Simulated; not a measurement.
The calculation used DFT PBE, scalar-relativistic, plane waves, PAW. Cutoff 420 eV, Γ-centred meshes of about 0.25 Å⁻¹ or finer for metals and 0.3 Å⁻¹ for insulators (2π included), Gaussian smearing. No spin polarisation.

Temperature and zero-point effects are left out.

Two forms of LaH were relaxed alike.

1.

```xyz
4
Lattice="3.8424 0.0000 0.0000 -1.9212 3.3276 0.0000 0.0000 0.0000 5.9570" Properties=species:S:1:pos:R:3 pbc="T T T"
La    0.0000    2.2184    1.4892
La    1.9212    1.1092    4.4677
H     0.0000    0.0000    0.0000
H     0.0000    0.0000    2.9785
```

2.

```xyz
4
Lattice="1.7835 -6.4998 0.0000 1.7835 6.4998 0.0000 0.0000 0.0000 3.5281" Properties=species:S:1:pos:R:3 pbc="T T T"
La    1.7835   -4.6342    2.6461
La    1.7835    4.6342    0.8820
H     1.7835   -2.2404    2.6461
H     1.7835    2.2404    0.8820
```

Task: Which form is favoured at zero pressure, and by what margin per atom?

Result: They are level within the accuracy (2 meV/atom apart, with cell 1 the lower in these runs). Cell 1 has the anti-nickel arsenide type, space group P6_3/mmc (No. 194), 19.0 Å³/atom and no gap on its mesh; cell 2 has space group Cmcm (No. 63), 20.4 Å³/atom and no gap. Counting H atoms around La (those within 1.25 times the shortest such distance or 1.15 times the sum of covalent radii), cell 1 has La 6 and cell 2 has La 5. Both come from trial cells of a structure search, whose lowest cell (rock salt type, Fm-3m, 18.2 Å³/atom) lies 95 meV/atom below the lower of the two.

The k mesh leaves some 4 meV/atom of noise in the energy of each metallic cell. With hydrogen, zero-point motion can shift such differences by 10 meV/atom or more. With atoms moved at random, cell 1 came back. Cell 2 had no clear such test and can be a saddle point. Some structure types and database cells were kept out of the candidates from the start, so a known form may be missing.

Time and hardware: 3 of the runs behind this (PBE cell relaxation; inputs of 2 to 4 atoms) took 13 s to 1.9 min of wall time each, on one thread of Arm Neoverse V1. Launch command: `dft run input.yaml --threads 1 --pin off --max-ram 2560MiB --backend cpu --events-out ev --progress --plain --runs-dir out`. The hosts were shared, so the times are rough. The program was a development build.
